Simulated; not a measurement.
Write the native input for the program that does the following.

```yaml
Task: single point
Functional: r2SCAN
Potentials_or_basis: built-in PAW
Cutoff: "500 eV (not typed: the program's choice for these potentials)"
k_mesh: 5 × 5 × 5
Occupations: gaussian, width 0.05 eV
Spin: collinear spin, ferromagnetic start
Starting_moments: "[7.0, 0.0] μB"
Hubbard_terms: Gd f U = 7 eV
Hubbard_projectors: ortho-atomic (the default)
Double_counting: fll (the default)
```

The system is GdSe.

```
CELL_PARAMETERS angstrom
0.00000 3.18823 3.18823
3.18823 0.00000 3.18823
3.18823 3.18823 0.00000
ATOMIC_POSITIONS crystal
Gd 0.00000 0.00000 0.00000
Se 0.25000 0.25000 0.25000
```

The cell comes from a database or a generator and needn't be the stable form of this composition.

The input as run:

input.yaml

```yaml
crystal:
  lattice:
    - [0.0, 3.18822699, 3.18822699]
    - [3.18822699, 0.0, 3.18822699]
    - [3.18822699, 3.18822699, 0.0]
  atoms:
    - { symbol: Gd, position: [0.0, 0.0, 0.0], spin: 7.0 }
    - { symbol: Se, position: [0.25, 0.25, 0.25] }
hamiltonian:
  xc: r2scan
  pseudopotentials: { kind: paw }
  hubbard: { sites: [{ species: Gd, l: f, u_eff: 7.0 }] }
magnetization:
  spin_polarized: true
kpoints:
  mp_grid: { grid: [5, 5, 5] }
scf:
  occupations: { method: gaussian, width: 0.05 }
output:
  forces: true
  stress: true
  eigenvalues: true
```

Potentials or basis: built-in PAW.

Command:

```bash
$ dft run input.yaml --threads 2 --pin off --max-ram 5632MiB --backend cpu --events-out ev --progress --plain --runs-dir out
```

Results of the run:

```
Pressure               : 2.4 GPa
Band gap on the k mesh : none (metal or under the smearing width)
Net moment             : 7.55 μB per cell
Absolute moment        : 7.69 μB per cell
Site moments           : Gd +7.17; Se -0.05 μB
```

Caveat: the magnetic or orbital state may not be the lowest; spin-orbit coupling is left out, which moves the levels of the heavy elements; a cell with one magnetic atom can't hold antiferromagnetic order, which such compounds often take; the PAW data sets come from PBE, with cores solved anew for the run's functional, which leaves a small shift of forces and pressure.

It took 6.9 s on 2 threads of Intel(R) Xeon(R) Platinum 8488C (Sapphire Rapids) (shared host), peak memory 0.65 GiB.
